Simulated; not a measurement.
# LaNi2P2 (ThCr2Si2 type): zero-pressure volume and bulk modulus with PBEsol

One table from this session's results is given with a row withheld; the runs are named, their logs left out.

Computed with an electronic-structure code (DFT PBEsol, scalar-relativistic, plane waves, PAW, unless a step's input says otherwise).

1 further run of the same task is left out (set aside as unsound or not needed).

## Starting point

Symmetry: I4/mmm, No. 139, tetragonal system. The conventional cell has a = 4.004 Å, b = 4.004 Å, c = 9.647 Å, α = 90.00°, β = 90.00°, γ = 90.00°. La (site symmetry 4/mmm) has 10 P at 3.10 to 3.56 Å and 8 Ni at 3.13 Å as nearest neighbours. Ni (site symmetry -4m2) has 4 P at 2.31 Å as nearest neighbours. Around P (site symmetry 4mm) lie 4 Ni at 2.31 Å and 1 P at 2.53 Å and 4 La at 3.10 Å.

As a file:

```xyz
5
Lattice="-2.0020 2.0020 4.8233 2.0020 -2.0020 4.8233 2.0020 2.0020 -4.8233" Properties=species:S:1:pos:R:3 pbc="T T T"
La    0.0000    0.0000    0.0000
Ni    0.0000    2.0020    2.4117
Ni    2.0020    0.0000    2.4117
P     0.0000    0.0000    3.5563
P     0.0000    0.0000    6.0903
```

An earlier run on this cell at PBE gave 0.70 GPa at 15.465 Å³/atom (8×8×8 mesh), no gap, no moment left.

The first run:

input.yaml reads:

```yaml
crystal:
  lattice:
    - [-2.0019815525, 2.0019815525, 4.8233126181]
    - [2.0019815525, -2.0019815525, 4.8233126181]
    - [2.0019815525, 2.0019815525, -4.8233126181]
  atoms:
    - { symbol: La, position: [0.0, 0.0, 0.0] }
    - { symbol: Ni, position: [0.75, 0.25, 0.5], spin: 0.05 }
    - { symbol: Ni, position: [0.25, 0.75, 0.5], spin: -0.05 }
    - { symbol: P, position: [0.3686623044, 0.3686623044, 0.0] }
    - { symbol: P, position: [0.6313376956, 0.6313376956, 0.0] }
basis:
  ecutwfc: 420
  ecutrho_ratio: 4
kpoints:
  mp_grid: { grid: [8, 8, 8] }
hamiltonian:
  xc: pbesol
scf:
  occupations: { method: gaussian, width: 0.05 }
output:
  forces: true
  stress: true
  eigenvalues: true
  populations: true
magnetization:
  spin_polarized: true
relax:
  f_tol: 0.02
  max_steps: 40
  cell: { stress_tol: 0.2, fix: [volume] }
checkpoint:
  read: start.run
  write: ck
  compress: false
  write_wavefunctions: false
  write_every: 100000
```

start.run holds the state of a PBE run on this cell.

Run with:

```console
$ dft run input.yaml --threads 8 --pin off --max-ram 12288MiB --backend cpu --events-out ev --progress --plain --runs-dir out
```

Among the steps run: At the given cell; Stepping to 15.015 Å³/atom; Stepping to 14.921 Å³/atom; Volume × 0.98 of the new zero; Volume × 1.02 of the new zero; Volume × 0.96 of the new zero; Volume × 1.04 of the new zero.

One of the session's tables, all rows but one given; the rest of the session is left out.

It belongs to the step «Energy and pressure against volume». 

| volume (Å³/atom) | energy (meV/atom) | pressure (GPa) |
| --- | --- | --- |
| 14.324 | 10.81 | 6.21 |
| 14.622 | 2.46 | 2.84 |
| 14.921 | 0.00 | -0.03 |
| 15.219 | ? | ? |
| 15.517 | 9.16 | -4.72 |

Estimate the missing values for volume (Å³/atom) = 15.219.

Worked estimate for «energy (meV/atom)». A straight line through the neighbours (14.921, 0.00) and (15.517, 9.16) gives 0.00 + (9.16 − 0.00) × (15.219 − 14.921) / (15.517 − 14.921) = 4.58; a parabola fitted to 3 rows on both sides gives 2.24.

The run gave: energy (meV/atom): 2.36; pressure (GPa): -2.53. In «energy (meV/atom)» the line misses by +2.22 and the parabola by -0.12.

Limits of these values: Warnings in the runs' records: seeded moment not kept.

Wall-clock times with 5 atoms in the input, where recorded: PBEsol fixed-volume relaxation (7 runs), 21 to 32 s each; PBE fixed-volume relaxation, 27 s. They ran on 8 threads of Arm Neoverse V2. This isn't a like-for-like benchmark. The hosts were shared, and the program was a development build.
